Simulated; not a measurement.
Collinear states of TiCl2

Method: DFT PBE, scalar-relativistic, plane waves, PAW.

```
Ti Cl
1.0
     0.00000    3.12977    3.12977
     3.12977    0.00000    3.12977
     3.12977    3.12977    0.00000
Ti Cl
1 2
Direct
  0.00000 0.00000 0.00000
  0.25000 0.25000 0.25000
  0.75000 0.75000 0.75000
```

* plane-wave cutoff: 420 eV
* Γ-centred k-mesh: 8×8×8
* occupation rule: Gaussian smearing, 0.02 eV
* list of starting moments (μB, in atom order): 1 0 0
* check for lower electronic states after the SCF: on

All runs keep this geometry, which stands near equilibrium for the lowest state (largest force there 0.000 eV/Å, pressure 0.0 GPa; forces reach 0.03 eV/Å in another state) and needn't be a stable compound; relaxing each order can shift differences of a few meV. A propagation vector, in units of the reciprocal vectors, doubles the cell, which takes an equally dense mesh. The large starts are 2.5 0 0 μB. The small starts are 0.5 0 0 μB. Site moments are spin moments in atom-centred spheres that scale with the neighbour distance. The states are those that the runs reached from these starts; a lower one can exist.

**Question.** Starts tried: no spin; ferromagnetic; large parallel starting moments; antiferromagnetic, doubled cell, propagation vector (0, 0, 1/2); antiferromagnetic, doubled cell, propagation vector (0, 1/2, 1/2); small parallel starting moments. Which state comes out lowest, and what are the moments?

**Answer.** The lowest state is ferromagnetic, reached from the start “ferromagnetic” and the start “large parallel starting moments” and the start “small parallel starting moments”, with site moments (μB) Ti +1.61.

```csv
start,ends,energy above lowest (meV/atom),site moments (μB),gap on mesh (eV),P (GPa)
no spin,non-magnetic,287,none over 0.05,metal,-2.6
ferromagnetic,ferromagnetic,0.00,Ti +1.61,1.00,0.0
large parallel starting moments,ferromagnetic,0.00,Ti +1.61,1.00,0.0
"antiferromagnetic, doubled cell, propagation vector (0, 0, 1/2)",antiferromagnetic,7.06,"Ti +1.57, Ti -1.57",1.11,0.1
"antiferromagnetic, doubled cell, propagation vector (0, 1/2, 1/2)",antiferromagnetic,9.88,"Ti +1.56, Ti -1.56",0.97,0.2
small parallel starting moments,ferromagnetic,0.00,Ti +1.61,1.00,0.0
```

Time and hardware: 6 timed runs behind this (PBE single point; inputs of 3 to 6 atoms) took 3 to 32 s of wall time each (median 7.9 s), on one thread of Intel Xeon at 2.7 GHz. Launch command: `dft run input.yaml --threads 1 --pin off --max-ram 2560MiB --backend cpu --events-out ev --progress --plain --runs-dir out`. The hosts were shared, so the times are rough. The program was a development build.
